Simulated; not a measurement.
The cell is NaH as a honeycomb monolayer; cell and atoms were relaxed with r2SCAN. In-plane lattice: a = 3.727 Å, b = 3.727 Å, γ = 120.0°; thickness between the outer nuclei 0.00 Å. Around Na lie 3 H at 2.15 Å; around H lie 3 Na at 2.15 Å.

```xyz
2
Lattice="3.7271 0.0000 0.0000 -1.8635 3.2278 0.0000 0.0000 0.0000 24.6000" Properties=species:S:1:pos:R:3 pbc="T T F"
Na    0.0000    2.1518    8.2000
H     1.8635    1.0759    8.2000
```
The sheet repeats along a and b alone.

3 runs of the program on this cell differ in the functional (and in the settings that go with it). Levels are in eV from each run's valence top; v1 is the last filled band, c1 the first empty one.

Run A, mean stress 0.0 N/m (compression positive):
```tsv
point	v5	v3	v1	c1	c2	c3
Γ	-54.22	-24.35	-1.87	4.87	5.58	6.09
M	-54.22	-24.38	-0.23	6.32	8.32	8.57
K	-54.22	-24.38	0.00	7.16	8.07	9.41
```

Run B, mean stress 0.0 N/m (compression positive):
```tsv
point	v5	v3	v1	c1	c2	c3
Γ	-52.47	-22.83	-1.69	3.87	4.79	5.22
M	-52.47	-22.86	-0.20	5.19	7.32	7.73
K	-52.47	-22.86	0.00	5.94	7.07	8.39
```

Run C, mean stress 0.0 N/m (compression positive):
```tsv
point	v5	v3	v1	c1	c2	c3
Γ	-50.26	-22.13	-1.73	3.32	4.24	4.92
M	-50.26	-22.16	-0.21	4.56	6.68	6.99
K	-50.26	-22.16	0.00	5.40	6.19	7.74
```

**Question.** Match the runs to PBE, r2SCAN, PBE0.

**Answer.** A is PBE0, B is r2SCAN, C is PBE. In order of the gap: PBE 3.32, r2SCAN 3.87, PBE0 4.87 eV.

No spin polarisation and no zero-point or thermal motion; the cell was built from a prototype and may be hypothetical.

The stress of a hybrid is loosely converged in these runs.

The meshes of the hybrids are coarse, so their gaps aren't converged to the digits shown.

For some runs the program warns that the potential is rough where the density is thin, which bears on empty states near the vacuum.

Wall times with 2 atoms in the input: PBE band structure, 4.5 s; r2SCAN single point, 9.4 s; r2SCAN relaxation, 11 s; PBE relaxation, 19 s; PBE0 single point, 44 s. They ran on 4 threads of Arm Neoverse N1. Launch command: `dft run input.yaml --threads 4 --pin off --max-ram 5529MiB --backend cpu --events-out ev --progress --plain --runs-dir out`. The times give a sense of scale, and aren't a controlled comparison. The hosts were shared, so the times are rough. The program was a development build.
